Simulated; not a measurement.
## How NaBF4 converges under different mixers and occupations

System: NaBF4, a distorted, unrelaxed cell; the cell holds 12 atoms.

```
Na B F
1.0
     3.47792    3.17435   -0.00278
     3.46031   -3.15513    0.02817
    -0.02523    0.03356   -6.99916
Na B F
2 2 8
Direct
  0.66339 0.34341 0.76546
  0.33344 0.65990 0.23816
  0.14270 0.82402 0.75290
  0.80755 0.14820 0.25586
  0.30253 0.72660 0.89687
  0.72602 0.28103 0.40783
  0.72687 0.27340 0.08187
  0.29713 0.71781 0.58340
  0.20552 0.13313 0.75198
  0.80849 0.88186 0.25373
  0.13554 0.20789 0.23871
  0.86553 0.79863 0.74350
```

Site labels below count the atoms in this order, from 1.

Method: DFT, PBE, PAW, plane waves, scalar-relativistic.

* Plane-wave cutoff: 420 eV
* k-point mesh: 3×3×2 (Γ-centred)
* Occupations: Fermi–Dirac smearing, 0.03 eV
* Valence electrons: 80
* Spin: off

The starting density is a sum of atomic densities corrected by a trained network, so it is already close to self-consistency.

Gaps of semilocal functionals run low against measured ones.

Machine: 2 threads of Intel(R) Xeon(R) Platinum 8259CL CPU @ 2.50GHz, on a shared host.

Each row changes the named settings. The search for lower states is off throughout, and rows that name a mixer don't switch to direct minimisation unless they say so. “A, then B” is a new run with the settings A changed by B. Counts include iterations that the program adds to test a close or to solve more bands, and some failed runs stop two short of their limit.

| settings | iteration limit | outcome | wall time (s) | result against the default run |
| --- | --- | --- | --- | --- |
| default SCF settings | default | converged in 7 iterations | 2.9 | reference |
| Fermi–Dirac smearing, width 0.05 eV | 60 | converged in 7 iterations | 2.9 | free energy unchanged, zero-width estimate unchanged |
| linear mixing, β 0.05, no preconditioner | 60 | not converged after 60 iterations | 11 | slow |
| linear mixing, β 0.05, no preconditioner, then Kerker preconditioner added | 60 | not converged after 60 iterations | 10 | slow |
| linear mixing, β 0.05, no preconditioner, then iteration limit raised to 200 | 200 | converged in 86 iterations | 15 | the same free energy |
| linear mixing, β 0.05, no preconditioner, then β raised to 0.5 | 60 | converged in 8 iterations | 3 | the same free energy |
| linear mixing, β 1.0, Kerker | 60 | not converged after 60 iterations | 15 | slow |
| linear mixing, β 1.0, Kerker, then iteration limit raised to 200 | 200 | converged in 69 iterations | 18 | the same free energy |
| linear mixing, β 1.0, Kerker, then preconditioner removed | 60 | cut off at the time limit after 44 iterations | 150 | cycles |
| linear mixing, β 1.0, Kerker, then mixing history raised to 8 | 60 | converged in 10 iterations | 3.5 | the same free energy |
| Broyden, β 1.0, history 8, no preconditioner | 60 | converged in 7 iterations | 3 | the same free energy |
| fixed occupations | 60 | converged in 7 iterations | 2.8 | free energy unchanged, zero-width estimate unchanged |
| MSR1 mixing, preconditioner Kerker | 60 | converged in 10 iterations | 3.5 | the same free energy |
| Anderson, β 0.5, history 4, no preconditioner | 60 | converged in 6 iterations | 2.7 | the same free energy |
| density-residual threshold 1e-11 eV | default | converged in 11 iterations | 3.9 | the same free energy |

With the default settings (MSR1 mixing, preconditioner Resta) the run converges, with a gap of 6.68 eV on the k-mesh. At the default threshold and band count the same state takes 6 iterations at best (“Anderson, β 0.5, history 4, no preconditioner”) and 86 at worst (“linear mixing, β 0.05, no preconditioner, then iteration limit raised to 200”). 4 of 15 runs gave no result.
